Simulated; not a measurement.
The calculation used DFT PBE, scalar-relativistic, plane waves, PAW. Cutoff 420 eV, Γ-centred 12×12×4 mesh (12-atom cell), Gaussian smearing of 0.10 eV, no spin polarisation.

The zero of energy is the elements' standard structures at the same level (O₂ as a molecule); no fitted shifts are applied. The references include crystalline Hg.

Problem. Propose a candidate for a tetragonal metal made of Cd, Hg and O, with a formation energy near −0.27 eV/atom and a density near 11.39 g/cm³, in a cell of 12 atoms. Its symmetry should be P4/mmm (No. 123).

Solution. CdHg5O6, space group P4/mmm (No. 123). Cd is surrounded by 6 O at 2.40–2.42 Å; Hg on a site of symmetry 4mm is surrounded by 6 O at 2.42–2.51 Å; Hg on a second site of symmetry 4mm is surrounded by 6 O at 2.42–2.57 Å; O on a site of symmetry 4mm has 1 Cd at 2.40 Å, 4 Hg at 2.42 Å and 1 Hg at 2.57 Å; 4 more sites not described.

```
CELL_PARAMETERS angstrom
3.42601 0.00000 0.00000
0.00000 3.42601 0.00000
0.00000 0.00000 15.03980
ATOMIC_POSITIONS crystal
Cd 0.00000 0.00000 0.00000
Hg 0.50000 0.50000 0.16313
Hg 0.00000 0.00000 0.33082
Hg 0.50000 0.50000 0.50000
Hg 0.00000 0.00000 0.66918
Hg 0.50000 0.50000 0.83687
O 0.00000 0.00000 0.15970
O 0.50000 0.50000 0.33031
O 0.00000 0.00000 0.50000
O 0.50000 0.50000 0.66969
O 0.00000 0.00000 0.84030
O 0.50000 0.50000 0.00000
```

The volume per atom is 14.71 Å³, the density is 11.39 g/cm³ and the energy over the elements is −0.27 eV/atom. The gap on the 12×12×4 mesh of the 12-atom cell is 0 eV (a metal).

It was reached by relaxing an invented guess, and it needn't be the stable form of this composition. Other answers may fit too; this one was computed.

Spin–orbit coupling, which can matter for Hg, is left out. Symmetry constrained the relaxation, so the result can be a saddle point.

Wall times with 12 atoms in the input, where recorded: PBE single point, 4.6 s; PBE cell relaxation (2 runs), 42 s to 2.4 min each. They ran on one thread of Intel Xeon 6975P-C (Granite Rapids). Launch command: `dft run input.yaml --threads 1 --pin off --max-ram 2560MiB --backend cpu --events-out ev --progress --plain --runs-dir out`. The times give a sense of scale, and aren't a controlled comparison. The hosts were shared, so the times are rough. The program was a development build.
